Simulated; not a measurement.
**Li3AlH6: ²⁷Al NMR of the central transition**

Cell: a structure deposited in the COD whose atoms were relaxed with PBE, the cell held.

Space group R-3:H (No. 148); a = 8.0712, c = 9.5130 Å, γ = 120.00°.

```csv
site,Wyckoff,site symmetry,x,y,z
Li,18f,1,0.9565,0.2247,0.2923
Al7,3b,-3.,0.0000,0.0000,0.5000
Al8,3a,-3.,0.0000,0.0000,0.0000
H9,18f,1,0.4997,0.1379,0.4330
H15,18f,1,0.1600,0.1830,0.3883
```

One atom of each set is listed; the run and its k-mesh use a cell of 20 atoms with edges of 5.64, 5.64, 5.64 Å.

Computed with an electronic-structure code: DFT, r2SCAN, plane waves and PAW, scalar-relativistic, 500 eV cutoff, Γ-centred 5×5×5 k-points, Fermi–Dirac smearing 0.02 eV.

²⁷Al has I = 5/2 and Q = 146.6 mb (Pyykkö 2018); at 21.1 T its Larmor frequency is ν₀ = 234.3 MHz. Only the quadrupole interaction is simulated: positions count from each site's isotropic chemical shift, and J coupling is left out, as are shift anisotropy and dipolar coupling, which fast spinning averages.

Problem. Simulate the second-order pattern (fast magic-angle spinning, Gaussian broadening 0.01 kHz) of site Al8 (6 H at 1.75 Å).

Solution. The calculation gives C_Q = 2.48 MHz and η = 0.00, so ν_Q = 0.373 MHz and the centre of gravity lies at -0.675 ppm (-0.158 kHz).

```tsv
offset (kHz)	height
-0.4090	0
-0.3929	4
-0.3767	6
-0.3606	6
-0.3444	6
-0.3283	7
-0.3122	7
-0.2960	7
-0.2799	8
-0.2638	8
-0.2476	81
-0.2315	73
-0.2153	53
-0.1992	47
-0.1831	44
-0.1669	43
-0.1508	43
-0.1347	45
-0.1185	48
-0.1024	53
-0.0862	64
-0.0701	100
-0.0540	87
-0.0378	0
```

An axis of threefold or higher order runs through Al8, so V_zz lies along it and η is zero.

With these PAW files V_zz is typically within 2 to 3 % of all-electron values, but misses above 10 % occur on Al.

Hardware: 1 thread of Arm Neoverse V1 (aarch64; 8 cores open to the job, memory cap 2.5 GiB, no GPU), a shared host with a load of 0.3 a core. Wall time 33 s, CPU time 33 s, peak memory 0.85 GiB.
